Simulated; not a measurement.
# Structure optimisation: cobalt, diamond

Level of theory: DFT, RPBE, plane waves (420 eV) with PAW, scalar-relativistic. The PAW files were generated under PBE, with cores re-solved for the functional.

k-point mesh 11×11×11, Fermi-Dirac smearing 0.05 eV, starting moments 1.70 ×2 μB. Cell and atoms relax.

Starting structure:

```
Co
1.0
     0.00000    2.46343    2.46343
     2.46343    0.00000    2.46343
     2.46343    2.46343    0.00000
Co
2
Direct
  0.12500 0.12500 0.12500
  0.87500 0.87500 0.87500
```

Q: What cell does the relaxation end in?

A: Fd-3m (spin ignored) with a = 5.139 Å; 16.97 Å³ per atom against 14.95 at the start (13.5 %).

Q: How much energy does the relaxation gain?

A: 84.6 meV per atom.

Q: Which magnetic state does it end in?

A: ferromagnetic, net 1.76 μB per atom; moments 1.79 ×2 μB.

Timing: the RPBE relaxation behind this (2 atoms in its input) needed 14 s of wall time on 2 threads (processor not recorded). The program was a development build.
